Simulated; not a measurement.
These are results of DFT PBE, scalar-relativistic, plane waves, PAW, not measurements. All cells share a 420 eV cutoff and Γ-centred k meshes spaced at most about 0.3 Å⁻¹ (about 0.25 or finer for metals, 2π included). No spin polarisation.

Temperature and zero-point effects are left out.

**Question.** Order these relaxed structures of B₂As₃ by energy, lowest first, with the energy over the lowest of them.
1.

```
B As
1.0
     3.30681    0.00000    0.00000
    -1.65340    2.86378    0.00000
     0.00000    0.00000    8.02830
B As
2 3
Direct
  0.33333 0.66667 0.20006
  0.66667 0.33333 0.79994
  0.00000 0.00000 0.00000
  0.33333 0.66667 0.68871
  0.66667 0.33333 0.31129
```

2.

```
B As
1.0
     3.46042    0.00000    0.00000
     1.72944    3.00228    0.00000
     0.08346    0.07824   14.96725
B As
4 6
Direct
  0.17165 0.65934 0.81645
  0.84253 0.32647 0.62997
  0.82835 0.34066 0.18355
  0.15747 0.67353 0.37003
  0.31788 0.36531 0.94850
  0.83880 0.32681 0.77009
  0.51003 0.99382 0.58655
  0.68212 0.63469 0.05150
  0.16120 0.67319 0.22991
  0.48997 0.00619 0.41345
```

**Answer.** 2 (0 meV/atom), 1 (324 meV/atom). Forms: cell 2 P-1; cell 1 P-3m1. Counting As atoms around B (those within 1.25 times the shortest such distance or 1.15 times the sum of covalent radii, 1.27 where that leaves under three; a plus sign parts nearer from farther groups): cell 2 has B 4; cell 1 has B 3+3. Cell 2 holds As–As nets (shortest 2.45 Å); in cell 1 the shortest As–As distance is 3.14 Å. Origin: cell 1, invented; cell 2, invented, then shaken at random and relaxed again. Even the lowest of the cells shown lies +0.21 eV/atom against the elements.

Weakly bound directions are ill-defined at this level, which has no dispersion term (P-3m1), and this can change margins and order among such cells. In P-3m1 an odd number of electrons in the primitive cell allows no gap without spin; a larger cell or a magnetic state could open one. Cells relaxed within their symmetry can be saddle points. Some candidate types were left out of the draw beforehand, so a known form may be missing.
